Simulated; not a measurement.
**Ta2O5 under strain — quadrupolar parameters**

The cell is an entry of the Crystallography Open Database (COD), relaxed with PBE at fixed cell and then changed (z stretched by 1 %, ions relaxed).

```
Ta O
1.0
     3.67700    0.00000    0.00000
     0.00000    6.21700    0.00000
     0.00000    0.00000    7.87194
Ta O
4 10
Cartesian
  1.8385 3.1085 3.9360
  1.8385 3.1085 0.0000
  0.0000 0.0000 3.9360
  0.0000 0.0000 0.0000
  3.6718 4.2150 3.9360
  0.0052 2.0020 3.9360
  0.0052 4.2150 0.0000
  3.6718 2.0020 0.0000
  1.8385 3.1085 5.9040
  1.8385 3.1085 1.9680
  1.8385 0.0000 3.9360
  1.8385 0.0000 0.0000
  0.0000 0.0000 5.9040
  0.0000 0.0000 1.9680
```

Atoms are numbered from 1 in the order listed; like atoms form one site, named after its first atom.

All values are calculated (DFT, PBE, plane waves and PAW, scalar-relativistic, 420 eV cutoff, Γ-centred 7×4×3 k-points, Fermi–Dirac smearing 0.02 eV), not measured.

V_zz is the principal component of the electric field gradient with the largest magnitude, η = (V_xx − V_yy)/V_zz and C_Q = eQV_zz/h.

Ta-181: I = 7/2, Q = 3170 mb; 17O: I = 5/2, Q = -25.58 mb. Nuclear quadrupole moments: year-2017 set (Pyykkö).

Problem. Which values are expected at the nuclei?

Solution. 

| site | atoms (order as listed) | first shell | V_zz (10²¹ V/m²) | η | C_Q (MHz) |
| --- | --- | --- | --- | --- | --- |
| Ta1 | 1, 2 | 6 O at 1.97–2.15 Å | 69.6 | 0.65 | 5331 |
| Ta3 | 3, 4 | 6 O at 1.84–2.00 Å | -49.8 | 0.80 | -3820 |
| O5 | 5, 6, 7, 8 | 3 Ta at 2.00–2.15 Å | 6.25 | 0.52 | -3.86 |
| O9 | 9, 10 | 2 Ta at 1.97 Å, angle 180° | -2.94 | 0.44 | 1.82 |
| O11 | 11, 12 | 2 Ta at 1.84 Å, angle 180° | 6.90 | 0.07 | -4.27 |
| O13 | 13, 14 | 2 Ta at 1.97 Å, angle 180° | -2.62 | 0.09 | 1.62 |

This high-symmetry form of Ta2O5 is unstable when cold, to bending of the straight metal–oxygen–metal chains of this idealised model. The symmetry of the cell holds that distortion back, wholly or in part, and it would change the field gradients, the more the larger the distortion. Without spin–orbit coupling the gradients at and beside Ta can be off by some per cent, at some sites by more. With these PAW files V_zz is typically within 2 to 3 % of all-electron values, but misses above 10 % occur on Ta. With a gap of 0.4 eV on this mesh, the gradients can still move by some per cent as the k-mesh gets denser. At this changed cell the PBE pressure is 5 GPa.

The run behind this (14 atoms in its input) took 11 s of wall time on 4 threads of Arm Neoverse V1, with a peak memory of 0.74 GiB. Launch command: `dft run input.yaml --threads 4 --pin off --max-ram 8192MiB --backend cpu --events-out ev --progress --plain --runs-dir out`. The host was shared with other jobs. The program was a development build.
